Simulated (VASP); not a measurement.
# Settings for CdSe: relaxation of the cell

CdSe, F-43m (no. 216), 2 atoms in the cell. R2SCAN, spin-orbit coupling; PAW potentials Cd, Se (PBE set). VASP 6.6.1. The cell is changed on purpose: volume scaled by 0.95.

Wanted: cell volume within 1 %; lattice lengths within 0.4 %; shortest distances from each atom, periodic images included within 0.02 Å.

What the run is for: cell.

Caution: several EDIFFG values stop at the same step here, so the series hardly tests them.

The series start from Plane-wave cutoff (eV): 410; k-point mesh: 5 × 5 × 5; Relaxation passes: 2; Ionic threshold (EDIFFG): -0.005; Electronic threshold (eV): 1e-6; Precision mode (PREC): Accurate; Relaxation algorithm: IBRION=2 POTIM=0.5. Each series keeps the choices made before it, and each single choice may use up half of a tolerance. Times cover all steps of a run.

## Plane-wave cutoff (eV)

| Plane-wave cutoff (eV) | Cell volume (Å³) | Lattice lengths, largest deviation against the largest value | Shortest distances from each atom, periodic images included, largest deviation (Å) |
|---|---|---|---|
| 280 | 57.26 | 0.4 % | 0.011 |
| 320 | 57.79 | 0.087 % | 0.002 |
| 360 | 57.46 | 0.28 % | 0.007 |
| 410 | 57.62 | 0.18 % | 0.005 |
| 480 | 57.96 | 0.0099 % | 0.000 |
| 580 | 57.94 | 0.0055 % | 0.000 |
| 720 (reference) | 57.95 | 0 % | 0.000 |

Chosen: 480, the loosest value from which every tighter one stays within half of the tolerance.

## k-point mesh

| k-point mesh | Cell volume (Å³) | Lattice lengths, largest deviation against the largest value | Shortest distances from each atom, periodic images included, largest deviation (Å) |
|---|---|---|---|
| 3 × 3 × 3 | 58.75 | 0.47 % | 0.013 |
| 4 × 4 × 4 | 58.1 | 0.11 % | 0.003 |
| 5 × 5 × 5 | 57.96 | 0.025 % | 0.001 |
| 7 × 7 × 7 | 57.92 | 0.0016 % | 0.000 |
| 8 × 8 × 8 (reference) | 57.92 | 0 % | 0.000 |

Chosen: 4 × 4 × 4.

## Relaxation passes

| Relaxation passes | Cell volume (Å³) | Lattice lengths, largest deviation against the largest value | Shortest distances from each atom, periodic images included, largest deviation (Å) |
|---|---|---|---|
| 1 | 58.04 | 0.038 % | 0.001 |
| 2 | 58.1 | 0 % | 0.000 |
| 3 (reference) | 58.1 | 0 % | 0.000 |

Chosen: 1.

## Ionic threshold (EDIFFG)

| Ionic threshold (EDIFFG) | Cell volume (Å³) | Lattice lengths, largest deviation against the largest value | Shortest distances from each atom, periodic images included, largest deviation (Å) | Time (s) |
|---|---|---|---|---|
| -0.05 | 58.04 | 0 % | 0.000 | 136 |
| -0.02 | 58.04 | 0 % | 0.000 | 141 |
| -0.01 | 58.04 | 0 % | 0.000 | 164 |
| -0.005 | 58.04 | 0 % | 0.000 | 159 |
| -0.002 (reference) | 58.04 | 0 % | 0.000 | 135 |

Chosen: -0.05.

The chosen run and the next tighter one took the same steps, so the threshold itself isn't tested here.

## Electronic threshold (eV)

| Electronic threshold (eV) | Cell volume (Å³) | Lattice lengths, largest deviation against the largest value | Shortest distances from each atom, periodic images included, largest deviation (Å) |
|---|---|---|---|
| 0.0001 | 58.02 | 0.011 % | 0.000 |
| 1e-5 | 58.04 | 0.00046 % | 0.000 |
| 1e-6 | 58.04 | 0.00069 % | 0.000 |
| 1e-7 (reference) | 58.04 | 0 % | 0.000 |

Chosen: 0.0001.

## Precision mode (PREC)

| Precision mode (PREC) | Cell volume (Å³) | Lattice lengths, largest deviation against the largest value | Shortest distances from each atom, periodic images included, largest deviation (Å) | Time (s) |
|---|---|---|---|---|
| Normal | 58.03 | 0.0039 % | 0.000 | 77 |
| Accurate (reference) | 58.02 | 0 % | 0.000 | 129 |

Chosen: Normal.

## Relaxation algorithm

| Relaxation algorithm | Cell volume (Å³) | Lattice lengths, largest deviation against the largest value | Shortest distances from each atom, periodic images included, largest deviation (Å) |
|---|---|---|---|
| IBRION=2 POTIM=0.5 | 58.03 | 0 % | 0.000 |
| IBRION=2 POTIM=0.2 | 58.03 | 0.0014 % | 0.000 |
| IBRION=1 POTIM=0.5 | 58.12 | 0.052 % | 0.001 |
| IBRION=1 POTIM=0.2 | 58.05 | 0.015 % | 0.000 |

Chosen: IBRION=1 POTIM=0.5; it ran faster than the first row here, though the host's load varied.

## All choices together

| Input | Cell volume (Å³) | Lattice lengths, largest deviation against the largest value | Shortest distances from each atom, periodic images included, largest deviation (Å) | Time (s) |
|---|---|---|---|---|
| the program's defaults (naive) | 56.68 | 0.72 % | 0.019 | 50 |
| chosen settings | 58.12 | 0.11 % | 0.003 | 50 |
| reference settings throughout | 57.93 | 0 % | 0.000 | 1823 |

The tolerance is met.

Values of the reference run: Lattice lengths: 4.343, 4.343, 4.343 Å; Shortest distances from each atom, periodic images included: 2.66, 2.66, 2.66, 2.66, 2.66, 2.66, 2.66, 2.66 Å.

## The input

INCAR.step1:
```
ALGO = Normal
EDIFF = 1E-4
EDIFFG = -0.05
EFERMI = MIDGAP
ENCUT = 480
GGA_COMPAT = False
IBRION = 1
ISIF = 3
ISMEAR = 0
KPAR = 4
LASPH = True
LCHARG = False
LMIXTAU = True
LORBIT = 11
LREAL = False
LSORBIT = True
LWAVE = False
MAGMOM = 0 0 0 0 0 0
METAGGA = R2SCAN
NELM = 200
NELMIN = 4
NSW = 80
POTIM = 0.5
PREC = Normal
SIGMA = 0.03
```

INCAR.step2, as INCAR.step1 but for:
```
- EDIFFG = -0.05
- IBRION = 1
- ISIF = 3
- NELMIN = 4
- NSW = 80
- POTIM = 0.5
+ ISIF = 2
```

KPOINTS:
```
Automatic mesh
0
Gamma
  4 4 4
  0 0 0
```

POSCAR.step1:
```
CdSe
1.0
    0.0000000000      3.0182226487      3.0182226487
    3.0182226487      0.0000000000      3.0182226487
    3.0182226487      3.0182226487      0.0000000000
Cd Se
1 1
Direct
    0.0000000000      0.0000000000      0.0000000000
    0.2500000000      0.2500000000      0.2500000000
```

Commands (each step's output is kept before the next begins):
```
cat potpaw_PBE.64/Cd/POTCAR potpaw_PBE.64/Se/POTCAR > POTCAR
cp INCAR.step1 INCAR
cp POSCAR.step1 POSCAR
mpirun -np 8 vasp_ncl > vasp.out
cp CONTCAR POSCAR
cp INCAR.step2 INCAR
mpirun -np 8 vasp_ncl > vasp.out
```

The chosen input took VASP 6.6.1 50 s on 8 cores (Intel Xeon Platinum 8375C @ 2.90GHz (Ice Lake)), a shared host.
